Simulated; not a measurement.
What a trial cell of Ga4TeAu3 relaxes into

Level of theory: DFT PBE, scalar-relativistic, plane waves, PAW. Cutoff 420 eV, Γ-centred k mesh, Gaussian smearing, no spin polarisation in the final step.

The start puts Ga4TeAu3 on the sites of a reported VCu3S4 cell (P-43m, No. 215), with Te in place of V, Au in place of Cu, Ga in place of S, at a guessed volume.

```
Ga Te Au
1.0
     5.66809    0.00000    0.00000
     0.00000    5.66809    0.00000
     0.00000    0.00000    5.66809
Ga Te Au
4 1 3
Cartesian
  1.3320 1.3320 1.3320
  1.3320 4.3361 4.3361
  4.3361 4.3361 1.3320
  4.3361 1.3320 4.3361
  0.0000 0.0000 0.0000
  2.8340 0.0000 0.0000
  0.0000 2.8340 0.0000
  0.0000 0.0000 2.8340
```

Cell and atoms relax at zero pressure; the relaxation can't lower the symmetry of the start. After a coarse first stage the cell is made exact in the group found at 0.06 Å.

Energies over the elements count from the elements' standard structures at the same level, with no empirical corrections.

Question: What does it relax into?

Answer: It keeps P-43m (No. 215), but not the shape of the type it started on. Conventional cell: a = 5.690 Å. Around Ga lie 3 Au at 2.76 Å, 3 Ga at 2.92 Å and 1 Te at 3.14 Å; Te has 6 Au at 2.84 Å and 4 Ga at 3.14 Å; Au has 4 Ga at 2.76 Å and 2 Te at 2.84 Å.

```
Ga Te Au
1.0
     5.68969    0.00000    0.00000
     0.00000    5.68969    0.00000
     0.00000    0.00000    5.68969
Ga Te Au
4 1 3
Direct
  0.31867 0.31867 0.31867
  0.31867 0.68133 0.68133
  0.68133 0.68133 0.31867
  0.68133 0.31867 0.68133
  0.00000 0.00000 0.00000
  0.50000 0.00000 0.00000
  0.00000 0.50000 0.00000
  0.00000 0.00000 0.50000
```

Question: What are its volume, energy, density and gap?

Answer: The volume per atom is 23.02 Å³ and the density is 8.99 g/cm³. The energy over the elements is 0.06 eV/atom and the gap on the 8×8×8 mesh is 0 eV (a metal).

The final run used a 8×8×8 mesh on its 8-atom cell and 0.10 eV smearing. The k mesh leaves about 4 meV/atom of noise in metals. Spin–orbit coupling is left out. Symmetry constrained the relaxation, so the result can be a saddle point.

Cost: 3 runs of about 13 core-minutes in all, on Arm Neoverse N1 (shared hosts).